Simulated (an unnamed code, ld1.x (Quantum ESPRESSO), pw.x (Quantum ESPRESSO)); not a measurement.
# W: does the RRKJ potential hold in the solid?

- Element: W
- Generator: ld1.x (Quantum ESPRESSO) 7.5
- Type: norm-conserving RRKJ (Kleinman–Bylander form)
- Functional: PBEsol
- Relativity: scalar-relativistic
- Frozen core: [Xe] 4f14
- Valence charge: 6
- Reference configuration: 5d4 6s2 6p0
- Partial waves: 6p (bound, empty): rc 2.90 bohr; 5d (bound): rc 2.35 bohr; 6s (bound): rc 2.85 bohr
- Local potential: the s channel
- Core correction: Bessel-smoothed model core, default radius (core density twice the valence density)
- rho0: 0.01

Atomic tests: cutoffs needed: 25 Ry and 30 Ry (the cutoffs (Ry, on a coarse ladder) from which the occupation-weighted sum of valence levels, in a spherical-Bessel basis at the reference potential, stays within 10 and 1 mRy of its value at 400 Ry); ghost test: no extra level below or beside the all-electron valence levels (p, d, s, f tested) (spherical-Bessel basis up to 400 Ry, 20 bohr box); largest excitation error: -207 meV (all-electron minus pseudo) for 5d3 6s0 6p0, out of 7 test configurations.

Crystal test: bcc W in pw.x 7.5, no spin, 15³ k-points, Fermi–Dirac smearing 0.01 Ry, cutoffs 50/200 Ry. The reference is all-electron LAPW (unnamed code) with the same functional, mesh and smearing; V0 and B0 come from Birch–Murnaghan fits to the pressures at five volumes. Errors are pseudo minus all-electron; Δ is the rms difference of the E(V) curves that follow from these fits, minima aligned, over ±6 % about the mean V0. Mesh and smearing are coarse, so the numbers serve the comparison and aren't converged zero-temperature values; the lattice is a test structure that the element need not adopt.

All-electron: a0 = 3.155 Å (V0 = 15.70 Å³/atom), B0 = 321.1 GPa.

Problem. How far does the potential miss the all-electron equation of state?

Solution. mean pressure error (GPa): +6.28; a0 (Å): 3.174; a0 error (%): +0.62; B0 error (%): -0.7; Δ (meV/atom): 20.8. The largest radius (2.90 bohr) exceeds half the bond length (2.58 bohr), so the spheres overlap, which is one possible source of error among others. This is a poor potential for the solid.

```csv
V (Å³/atom),P all-electron (GPa),P pseudo (GPa)
14.903,18.56,26.11
15.295,8.81,15.64
15.687,0.22,6.42
16.079,-7.35,-1.69
16.471,-14.00,-8.82
```

Problem. At the middle volume, how do free energy and pressure move when the wave cutoff is lowered (ecutrho kept at four times it)?

Solution.

```
cutoff (Ry)  shift of F (meV/atom)  shift of P (GPa)
         22                 +314.8            -20.66
         30                   +3.0             -0.33
         40                   +0.5             -0.03
```

The run at the middle volume (120 k-points, 7 iterations) took about 5.5 s on one core of a shared host (Intel(R) Xeon(R) 6975P-C, 192 threads, 378 GiB, load 122).
